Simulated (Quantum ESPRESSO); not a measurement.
# GaAs (P-6m2) in Quantum ESPRESSO: reference runs

Aim: a first look at GaAs with PBE, on the cell as given and on a disturbed one.

Everything below comes from runs of Quantum ESPRESSO 7.5. Logs are shortened: lines on timing, memory, paths and dates and some standing lists are left out, and cuts for length are marked.

## (1) Starting point

Symmetry: P-6m2, No. 187, hexagonal system. Conventional cell: a = 3.606 Å, b = 3.606 Å, c = 3.573 Å, α = 90.00°, β = 90.00°, γ = 120.00°. Ga (site symmetry -6m2) is surrounded by 6 As at 2.74 Å. As (site symmetry -6m2) is surrounded by 6 Ga at 2.74 Å.

The cell was built by a generator and needn't be a form met in nature.

## (2) Single point, PBE

pw.in reads:

```
&CONTROL
  calculation = 'scf'
  prefix = 'pwscf'
  outdir = './tmp'
  pseudo_dir = './pseudo'
  tprnfor = .true.
  tstress = .true.
  disk_io = 'low'
/
&SYSTEM
  ibrav = 0
  celldm(1) = 8
  nat = 2
  ntyp = 2
  ecutwfc = 70
  ecutrho = 560
  nbnd = 15
  occupations = 'smearing'
  smearing = 'fd'
  degauss = 0.00367493
/
&ELECTRONS
  conv_thr = 4d-10
  electron_maxstep = 120
  mixing_beta = 0.5
/
ATOMIC_SPECIES
Ga    69.7230 Ga.pbe-dn-kjpaw_psl.1.0.0.UPF
As    74.9216 As.pbe-n-rrkjus_psl.0.2.UPF
CELL_PARAMETERS alat
  0.8518888228024   0.0000000000000   0.0000000000000
 -0.4259444102201   0.7377573607786   0.0000000000000
  0.0000000000000   0.0000000000000   0.8440447940640
ATOMIC_POSITIONS crystal
Ga     0.3333333300    0.6666666700    0.5000000000
As     0.0000000000    0.0000000000    0.0000000000
K_POINTS automatic
9 9 8 0 0 0
```

pp_density.in reads:

```
&INPUTPP
  prefix = 'pwscf'
  outdir = './tmp'
  filplot = 'density.dat'
  plot_num = 0
/
&PLOT
  nfile = 1
  filepp(1) = 'density.dat'
  iflag = 3
  output_format = 6
  fileout = 'density.cube'
/
```

pp_potential.in reads:

```
&INPUTPP
  prefix = 'pwscf'
  outdir = './tmp'
  filplot = 'potential.dat'
  plot_num = 11
/
&PLOT
  nfile = 1
  filepp(1) = 'potential.dat'
  iflag = 3
  output_format = 6
  fileout = 'potential.cube'
/
```

Potentials or basis: SSSP 1.3 efficiency PBE.

Command:

```
$ OMP_NUM_THREADS=1 pw.x -in pw.in > pw.out
$ OMP_NUM_THREADS=1 pp.x -in pp_density.in > pp_density.out
$ OMP_NUM_THREADS=1 pp.x -in pp_potential.in > pp_potential.out
```

pw.out:

```text
This program is part of the open-source Quantum ESPRESSO suite
     for quantum simulation of materials; please cite
         "P. Giannozzi et al., J. Phys.:Condens. Matter 21 395502 (2009);
         "P. Giannozzi et al., J. Phys.:Condens. Matter 29 465901 (2017);
         "P. Giannozzi et al., J. Chem. Phys. 152 154105 (2020);
     in publications or presentations arising from this work. More details at

     file Ga.pbe-dn-kjpaw_psl.1.0.0.UPF: wavefunction(s)  4S renormalized
     Message from routine setup:
     using ibrav=0 with symmetry is DISCOURAGED, use correct ibrav instead

     G-vector sticks info
     --------------------
     sticks:   dense  smooth     PW     G-vecs:    dense   smooth      PW
     Sum        1789     913    265                60831    21467    3427

     Using Slab Decomposition

     bravais-lattice index     =            0
     lattice parameter (alat)  =       8.0000  a.u.
     unit-cell volume          =     271.6014 (a.u.)^3
     number of atoms/cell      =            2
     number of atomic types    =            2
     number of electrons       =        18.00
     number of Kohn-Sham states=           15
     kinetic-energy cutoff     =      70.0000  Ry
     charge density cutoff     =     560.0000  Ry
     scf convergence threshold =      4.0E-10
     mixing beta               =       0.5000
     number of iterations used =            8  plain     mixing
     Exchange-correlation= PBE
                           (   1   4   3   4   0   0   0)

     celldm(1)=   8.000000  celldm(2)=   0.000000  celldm(3)=   0.000000
     celldm(4)=   0.000000  celldm(5)=   0.000000  celldm(6)=   0.000000

     crystal axes: (cart. coord. in units of alat)
               a(1) = (   0.851889   0.000000   0.000000 )
               a(2) = (  -0.425944   0.737757   0.000000 )
               a(3) = (   0.000000   0.000000   0.844045 )

     reciprocal axes: (cart. coord. in units 2 pi/alat)
               b(1) = (  1.173862  0.677730 -0.000000 )
               b(2) = (  0.000000  1.355459  0.000000 )
               b(3) = (  0.000000 -0.000000  1.184771 )

     PseudoPot. # 1 for Ga read from file:
     Ga.pbe-dn-kjpaw_psl.1.0.0.UPF
     Pseudo is Projector augmented-wave + core cor, Zval = 13.0
     Generated using "atomic" code by A. Dal Corso  v.5.1
     Shape of augmentation charge: PSQ
     Using radial grid of 1205 points,  6 beta functions with:
                l(1) =   0
                l(2) =   0
                l(3) =   1
                l(4) =   1
                l(5) =   2
                l(6) =   2
     Q(r) pseudized with 0 coefficients

     PseudoPot. # 2 for As read from file:
     As.pbe-n-rrkjus_psl.0.2.UPF
     Pseudo is Ultrasoft + core correction, Zval =  5.0
     Generated using "atomic" code by A. Dal Corso  v.5.0.99 svn rev. 10869
     Using radial grid of 1209 points,  4 beta functions with:
                l(1) =   0
                l(2) =   0
                l(3) =   1
                l(4) =   1
     Q(r) pseudized with 0 coefficients

     atomic species   valence    mass     pseudopotential
     Ga               13.00    69.72300     Ga( 1.00)
     As                5.00    74.92160     As( 1.00)

     12 Sym. Ops. (no inversion) found

   Cartesian axes

     site n.     atom                  positions (alat units)
         1        Ga     tau(   1) = (  -0.0000000   0.4918382   0.4220224  )
         2        As     tau(   2) = (   0.0000000   0.0000000   0.0000000  )

     number of k points=    60  Fermi-Dirac smearing, width (Ry)=  0.0037
                       cart. coord. in units 2pi/alat
        k(    1) = (   0.0000000   0.0000000   0.0000000), wk =   0.0030864
        k(    2) = (   0.0000000   0.0000000   0.1480964), wk =   0.0061728
        k(    3) = (   0.0000000   0.0000000   0.2961928), wk =   0.0061728
        k(    4) = (   0.0000000   0.0000000   0.4442892), wk =   0.0061728
        k(    5) = (   0.0000000   0.0000000  -0.5923856), wk =   0.0030864
        k(    6) = (   0.0000000   0.1506066   0.0000000), wk =   0.0185185
[... 52 lines left out ...]
        k(   59) = (   0.3912874   0.6777296   0.4442892), wk =   0.0123457
        k(   60) = (   0.3912874   0.6777296  -0.5923856), wk =   0.0061728

     Dense  grid:    60831 G-vectors     FFT dimensions: (  54,  54,  54)

     Smooth grid:    21467 G-vectors     FFT dimensions: (  40,  40,  36)

     Initial potential from superposition of free atoms

     starting charge      17.9968, renormalised to      18.0000
     Starting wfcs are   13 randomized atomic wfcs +    2 random wfcs

     Self-consistent Calculation

     iteration #  1     ecut=    70.00 Ry     beta= 0.50
     Davidson diagonalization with overlap
     ethr =  1.00E-02,  avg # of iterations =  6.2

     Threshold (ethr) on eigenvalues was too large:
     Diagonalizing with lowered threshold

     Davidson diagonalization with overlap
     ethr =  9.83E-05,  avg # of iterations =  8.0

     total energy              =    -296.10774715 Ry
     estimated scf accuracy    <       0.01882588 Ry

     iteration #  2     ecut=    70.00 Ry     beta= 0.50
     Davidson diagonalization with overlap
     ethr =  1.05E-04,  avg # of iterations =  1.9

     total energy              =    -296.11182255 Ry
     estimated scf accuracy    <       0.00220808 Ry

     iteration #  3     ecut=    70.00 Ry     beta= 0.50
     Davidson diagonalization with overlap
     ethr =  1.23E-05,  avg # of iterations =  6.6

     total energy              =    -296.11312832 Ry
     estimated scf accuracy    <       0.00167363 Ry

     iteration #  4     ecut=    70.00 Ry     beta= 0.50
     Davidson diagonalization with overlap
     ethr =  9.30E-06,  avg # of iterations =  1.4

     total energy              =    -296.11317406 Ry
     estimated scf accuracy    <       0.00075051 Ry

     iteration #  5     ecut=    70.00 Ry     beta= 0.50
     Davidson diagonalization with overlap
     ethr =  4.17E-06,  avg # of iterations =  2.8

     total energy              =    -296.11323387 Ry
     estimated scf accuracy    <       0.00000701 Ry

     iteration #  6     ecut=    70.00 Ry     beta= 0.50
     Davidson diagonalization with overlap
     c_bands:  1 eigenvalues not converged
     ethr =  3.89E-08,  avg # of iterations = 10.3

     total energy              =    -296.11329330 Ry
     estimated scf accuracy    <       0.00000228 Ry

     iteration #  7     ecut=    70.00 Ry     beta= 0.50
     Davidson diagonalization with overlap
     ethr =  1.27E-08,  avg # of iterations =  2.5

     total energy              =    -296.11329357 Ry
     estimated scf accuracy    <       0.00000016 Ry

     iteration #  8     ecut=    70.00 Ry     beta= 0.50
     Davidson diagonalization with overlap
     ethr =  8.63E-10,  avg # of iterations =  5.2

     total energy              =    -296.11329369 Ry
     estimated scf accuracy    <          6.5E-09 Ry

     iteration #  9     ecut=    70.00 Ry     beta= 0.50
     Davidson diagonalization with overlap
     ethr =  3.64E-11,  avg # of iterations =  5.5

     total energy              =    -296.11329370 Ry
     estimated scf accuracy    <          1.0E-09 Ry

     iteration # 10     ecut=    70.00 Ry     beta= 0.50
     Davidson diagonalization with overlap
     ethr =  5.83E-12,  avg # of iterations =  5.6

     total energy              =    -296.11329369 Ry
     estimated scf accuracy    <          8.4E-09 Ry

     iteration # 11     ecut=    70.00 Ry     beta= 0.50
     Davidson diagonalization with overlap
     ethr =  5.83E-12,  avg # of iterations =  5.1

     total energy              =    -296.11329370 Ry
     estimated scf accuracy    <          1.5E-09 Ry

     iteration # 12     ecut=    70.00 Ry     beta= 0.50
     Davidson diagonalization with overlap
     ethr =  5.83E-12,  avg # of iterations =  1.0

     End of self-consistent calculation

          k = 0.0000 0.0000 0.0000 (  2663 PWs)   bands (ev):

    -6.5233  -6.5171  -6.5171  -6.4633  -6.4633  -4.8411   6.6227   6.7616
     8.6989   8.6989  13.4273  13.4273  13.4564  17.3205  18.7360

          k = 0.0000 0.0000 0.1481 (  2664 PWs)   bands (ev):

    -6.5160  -6.5160  -6.5128  -6.4672  -6.4672  -4.6870   4.4278   8.7896
     8.8314   8.8314  13.5389  13.5389  14.0905  17.4744  18.0745

          k = 0.0000 0.0000 0.2962 (  2670 PWs)   bands (ev):

    -6.5134  -6.5134  -6.4894  -6.4767  -6.4767  -4.2413   2.3459   9.1922
     9.1922  10.3782  13.7998  13.7998  15.3938  17.2425  18.0422

          k = 0.0000 0.0000 0.4443 (  2682 PWs)   bands (ev):

    -6.5106  -6.5106  -6.4863  -6.4863  -6.4680  -3.6051   0.6921   9.6402
     9.6402  11.6474  13.9437  13.9437  14.4243  17.4023  17.4023

          k = 0.0000 0.0000-0.5924 (  2646 PWs)   bands (ev):

    -6.5093  -6.5093  -6.4904  -6.4904  -6.4596  -3.2100  -0.0468   9.8678
     9.8678  12.7374  13.2120  13.8913  13.8913  17.5772  17.5775

          k = 0.0000 0.1506 0.0000 (  2663 PWs)   bands (ev):

    -6.5247  -6.5179  -6.5105  -6.4680  -6.4642  -4.6794   5.9770   6.7907
     8.3392   8.6886  12.7679  14.0387  14.3751  17.7696  18.4346

          k = 0.0000 0.1506 0.1481 (  2666 PWs)   bands (ev):

    -6.5219  -6.5095  -6.5092  -6.4734  -6.4682  -4.5243   4.4787   7.1568
     8.4833   9.8704  12.9584  14.0877  14.8055  16.6821  18.7428

          k = 0.0000 0.1506 0.2962 (  2679 PWs)   bands (ev):

    -6.5182  -6.5071  -6.4911  -6.4816  -6.4779  -4.0774   2.4898   7.6375
     8.8823  11.2820  13.1981  14.0875  15.1251  16.5610  18.1580

          k = 0.0000 0.1506 0.4443 (  2684 PWs)   bands (ev):

    -6.5144  -6.5045  -6.5007  -6.4878  -6.4633  -3.4432   0.8625   8.2588
     9.3978  11.6882  13.2141  13.7321  14.7891  17.1179  17.7471

          k = 0.0000 0.1506-0.5924 (  2670 PWs)   bands (ev):

    -6.5118  -6.5069  -6.5032  -6.4921  -6.4549  -3.0517   0.1329   8.6328
     9.6741  11.3658  13.4241  13.6082  14.6164  16.9184  18.1361

          k = 0.0000 0.3012 0.0000 (  2676 PWs)   bands (ev):

    -6.5378  -6.5096  -6.4936  -6.4798  -6.4664  -4.2119   4.2733   7.2736
     7.6515   8.8026  12.0095  15.3707  15.9757  16.0054  18.6215

          k = 0.0000 0.3012 0.1481 (  2679 PWs)   bands (ev):

    -6.5363  -6.5017  -6.4930  -6.4863  -6.4706  -4.0556   4.0852   6.0039
     7.8123  10.1588  12.3007  14.7189  15.1628  16.5959  19.3066

          k = 0.0000 0.3012 0.2962 (  2678 PWs)   bands (ev):

    -6.5346  -6.5089  -6.4917  -6.4806  -6.4736  -3.6094   2.8478   5.6860
     8.2667  10.8308  12.2099  14.3444  14.9211  17.3427  18.6629

          k = 0.0000 0.3012 0.4443 (  2690 PWs)   bands (ev):

    -6.5397  -6.5182  -6.4932  -6.4876  -6.4515  -2.9864   1.3605   6.2497
     8.8875   9.7602  12.8002  13.1882  15.0446  17.5566  19.0776
[... 183 lines left out ...]
    -6.5432  -6.4977  -6.4924  -6.4785  -6.4768  -2.5495   1.4228   4.3716
     8.9559  11.2606  12.8972  13.0279  14.8674  16.3526  17.8487

          k = 0.2609 0.6024 0.1481 (  2688 PWs)   bands (ev):

    -6.5471  -6.5059  -6.4854  -6.4826  -6.4738  -2.4066   1.5963   4.5523
     7.5330  10.3859  12.7494  13.7331  14.9461  16.7723  18.7571

          k = 0.2609 0.6024 0.2962 (  2699 PWs)   bands (ev):

    -6.5646  -6.5146  -6.4994  -6.4761  -6.4539  -2.0146   2.1073   5.0203
     5.7009   8.1875  11.3761  14.4461  16.4390  18.4101  20.1918

          k = 0.2609 0.6024 0.4443 (  2696 PWs)   bands (ev):

    -6.5875  -6.5178  -6.5116  -6.4742  -6.4296  -1.5172   2.8623   4.1995
     5.9064   6.3446   9.5712  15.2960  17.3209  19.4417  21.5136

          k = 0.2609 0.6024-0.5924 (  2700 PWs)   bands (ev):

    -6.5974  -6.5218  -6.5131  -6.4736  -6.4195  -1.2566   3.1358   4.1433
     5.0820   6.6346   8.6020  15.7566  17.3283  19.6102  21.5094

          k = 0.3913 0.6777 0.0000 (  2691 PWs)   bands (ev):

    -6.5359  -6.4961  -6.4899  -6.4841  -6.4827  -2.3167   1.3310   3.7528
     9.1964  12.3538  12.5690  12.6688  14.5541  17.3214  17.9857

          k = 0.3913 0.6777 0.1481 (  2688 PWs)   bands (ev):

    -6.5425  -6.5000  -6.4898  -6.4835  -6.4795  -2.1783   1.5105   3.9434
     7.8696  10.1862  12.9958  13.8999  14.7736  17.7426  19.2559

          k = 0.3913 0.6777 0.2962 (  2700 PWs)   bands (ev):

    -6.5633  -6.5063  -6.5033  -6.4824  -6.4545  -1.8026   2.0523   4.5012
     6.0007   7.8999  10.8169  16.0883  16.2293  18.2383  20.3346

          k = 0.3913 0.6777 0.4443 (  2709 PWs)   bands (ev):

    -6.5864  -6.5226  -6.5030  -6.4812  -6.4297  -1.3362   2.9624   4.5749
     5.3581   5.9050   8.9379  16.7671  17.9078  18.9312  22.1521

          k = 0.3913 0.6777-0.5924 (  2700 PWs)   bands (ev):

    -6.5960  -6.5293  -6.5024  -6.4808  -6.4195  -1.0983   4.0120   4.1540
     4.3464   6.0280   7.9239  17.0095  18.5327  19.3948  21.9444

     the Fermi energy is     8.2119 ev

!    total energy              =    -296.11329370 Ry
     estimated scf accuracy    <          2.4E-10 Ry
     smearing contrib. (-TS)   =      -0.00057362 Ry
     internal energy E=F+TS    =    -296.11272007 Ry

     The total energy is F=E-TS. E is the sum of the following terms:
     one-electron contribution =    -107.83603944 Ry
     hartree contribution      =      70.15358054 Ry
     xc contribution           =     -47.31117444 Ry
     ewald contribution        =     -99.93754717 Ry
     one-center paw contrib.   =    -111.18153956 Ry

     convergence has been achieved in  12 iterations

     Forces acting on atoms (cartesian axes, Ry/au):

     atom    1 type  1   force =     0.00000000    0.00000000    0.00000000
     atom    2 type  2   force =     0.00000000    0.00000000    0.00000000

     Total force =     0.000000     Total SCF correction =     0.000000

     Computing stress (Cartesian axis) and pressure

          total   stress  (Ry/bohr**3)                   (kbar)     P=       -5.40
   0.00005205  -0.00000000   0.00000000            7.66       -0.00        0.00
  -0.00000000   0.00005205  -0.00000000           -0.00        7.66       -0.00
   0.00000000   0.00000000  -0.00021428            0.00        0.00      -31.52

=------------------------------------------------------------------------------=
   JOB DONE.
=------------------------------------------------------------------------------=
```

Run time: 75 s. Hardware: 1 thread of Arm Neoverse V1, shared host; peak memory 0.28 GiB.

What came out:

| Item | Value |
| --- | --- |
| Free energy | -4028.8266 eV |
| Pressure | -0.5 GPa |
| Band gap on the k mesh | none (metal or under the smearing width) |

## (3) Single point, PBE (atoms moved at random, drawn with an rms of 0.05 Å)

pw.in reads:

```
&CONTROL
  calculation = 'scf'
  prefix = 'pwscf'
  outdir = './tmp'
  pseudo_dir = './pseudo'
  tprnfor = .true.
  tstress = .true.
  disk_io = 'nowf'
/
&SYSTEM
  ibrav = 0
  nat = 2
  ntyp = 2
  ecutwfc = 70
  ecutrho = 560
  nbnd = 15
  occupations = 'smearing'
  smearing = 'fd'
  degauss = 0.00367493
/
&ELECTRONS
  conv_thr = 4d-10
  electron_maxstep = 120
  mixing_beta = 0.5
/
ATOMIC_SPECIES
Ga    69.7230 Ga.pbe-dn-kjpaw_psl.1.0.0.UPF
As    74.9216 As.pbe-n-rrkjus_psl.0.2.UPF
CELL_PARAMETERS angstrom
   3.6064012100    0.0000000000    0.0000000000
  -1.8032006000    3.1232350600    0.0000000000
   0.0000000000    0.0000000000    3.5731941600
ATOMIC_POSITIONS crystal
Ga     0.3282050000    0.6737110000    0.5071740000
As     0.0071610000    0.0011740000    0.0114900000
K_POINTS automatic
9 9 8 0 0 0
```

Potentials or basis: SSSP 1.3 efficiency PBE.

Command:

```
$ OMP_NUM_THREADS=1 pw.x -in pw.in > pw.out
```

Wall time 4.8 min (1 thread of Arm Neoverse V1, shared host); peak memory 0.44 GiB.

Results (log left out):

```
Free energy            : -4028.8229 eV
Pressure               : -0.5 GPa
Largest force          : 0.131 eV/Å
Band gap on the k mesh : none (metal or under the smearing width)
```

Forces on the atoms (eV/Å):
```
Ga   0.118 -0.050  0.024
As  -0.118  0.050 -0.024
```

Stress tensor (GPa, compression positive):
```
 1.05 -0.44  0.05
-0.44  0.74 -0.02
 0.05 -0.02 -3.22
```

Levels at points of the mesh, in eV from the Fermi level:
| k point | band 7 | band 8 | band 9 | band 10 | band 11 | band 12 |
| --- | --- | --- | --- | --- | --- | --- |
| (0.00, 0.00, 0.00) | -1.60 | -1.46 | 0.37 | 0.59 | 5.03 | 5.21 |
| (0.00, 0.00, -0.50) | -8.27 | 1.62 | 1.68 | 4.52 | 4.97 | 5.60 |
